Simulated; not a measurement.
**Notes on ScZn**

```
Zn Sc
1.0
     6.58808    0.00059   -0.01143
     0.00030    3.29338   -0.00946
    -0.00571   -0.00946    3.29721
Zn Sc
2 2
Direct
  0.25159 0.47981 0.50990
  0.74507 0.48700 0.49132
  0.00089 0.96914 0.02784
  0.49739 0.98587 0.00005
```

Method: r2SCAN, no spin polarisation; PAW, plane waves to 500 eV, 3×6×6 (shifted by 0.5, 0.5, 0 steps) mesh, cold occupations (width 0.0122 eV), atoms fixed.

Question: Which atom feels the largest force, and which way?

Answer: The largest is on Sc3: 0.48 eV/Å, components (-0.08, 0.22, -0.42). It makes 130° with the line to a nearest neighbour, Zn2 at 2.78 Å.

Question: Give the Bader charges.

Answer: Bader charges in e: Sc +1.44, Zn -1.44. In the mean Sc gives up most and Zn takes most.

Question: Metal or insulator?

Answer: It is a metal, with about 3.2 states/eV a cell as the mean within 0.25 eV of the Fermi level, mostly Sc d (77 %).

Question: What do density and ELF say about some of the short contacts?

Answer: Zn–Sc at 2.78 Å: least valence density 0.19 e/Å³ and ELF 0.18 there. Zn–Zn at 3.25 Å: least valence density 0.17 e/Å³ and ELF 0.56 there. Sc–Sc at 3.27 Å: least valence density 0.11 e/Å³ and ELF 0.15 there. These are pseudo-fields; inside the PAW spheres they differ from the all-electron ones.

Question: Is the cell too large or too small?

Answer: The pressure is 3.0 GPa (compression positive), so with the atoms held at these fractions the cell would first expand.

Origin: a known structure type with other elements, at an estimated volume, so it need not be a known compound. Caveats: the k mesh is coarse if the cell is a metal.

Timing: the run behind this (4 atoms in its input) took 76 s of wall time on one thread (processor not recorded). The program was a development build.
